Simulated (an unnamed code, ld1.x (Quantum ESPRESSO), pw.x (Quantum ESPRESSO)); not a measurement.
# From atom to crystal: ultrasoft potential for Al

```json
{
 "Element": "Al (Z = 13)",
 "Generator": "ld1.x (Quantum ESPRESSO) 7.5",
 "Type": "ultrasoft",
 "Functional": "LDA (PW92)",
 "Relativity": "scalar-relativistic",
 "Frozen core": "[Ne]",
 "Valence charge": "3",
 "Reference configuration": "3s2 3p1",
 "Partial waves": "3s (bound): rcut 1.60, rcutus 1.90 bohr; 3s channel at 4.65 Ry: rcut 1.60, rcutus 1.90 bohr; 3p (bound): rcut 1.80, rcutus 2.15 bohr; 3p channel at 0.7 Ry: rcut 1.80, rcutus 2.15 bohr; 3d channel at 0.25 Ry: rcut 2.00, rcutus 2.35 bohr; 3d channel at 1.05 Ry: rcut 2.00, rcutus 2.35 bohr",
 "Local potential": "all-electron potential smoothed inside 1.85 bohr (lloc = -1)",
 "Core correction": "Bessel-smoothed model core inside 1.55 bohr",
 "Augmentation charge": "PSQ, inside the norm-conserving radii"
}
```

Crystal test: fcc Al in pw.x 7.5, no spin, 14³ k-points, Fermi–Dirac smearing 0.01 Ry, cutoffs 40/320 Ry. The reference is all-electron LAPW (unnamed code) with the same functional, mesh and smearing; V0 and B0 come from Birch–Murnaghan fits to the pressures at five volumes. Errors are pseudo minus all-electron; Δ is the rms difference of the E(V) curves that follow from these fits, minima aligned, over ±6 % about the mean V0. Mesh and smearing are coarse, so the numbers serve the comparison and aren't converged zero-temperature values; the lattice is a test structure that the element need not adopt.

```
V (Å³/atom)  P all-electron (GPa)  P pseudo (GPa)
     15.050                  4.50            4.55
     15.446                  1.97            2.01
     15.842                 -0.23           -0.20
     16.238                 -2.14           -2.12
     16.634                 -3.79           -3.78
```

All-electron: a0 = 3.983 Å (V0 = 15.80 Å³/atom), B0 = 82.8 GPa.

Pseudopotential: mean pressure error (GPa): +0.03; a0 (Å): 3.984; a0 error (%): +0.01; B0 error (%): +0.3; Δ (meV/atom): 0.1.

Q: At the middle volume, how do free energy and pressure move when the wave cutoff is lowered (ecutrho held at 320 Ry)?

A:

```csv
cutoff (Ry),shift of F (meV/atom),shift of P (GPa)
18,+3.4,-0.08
24,+0.9,-0.00
32,+0.4,-0.01
```

The run at the middle volume (104 k-points, 5 iterations) took about 5.5 s on one core of a shared host (Intel(R) Xeon(R) Platinum 8375C CPU @ 2.90GHz, 96 threads, 744 GiB, load 40).
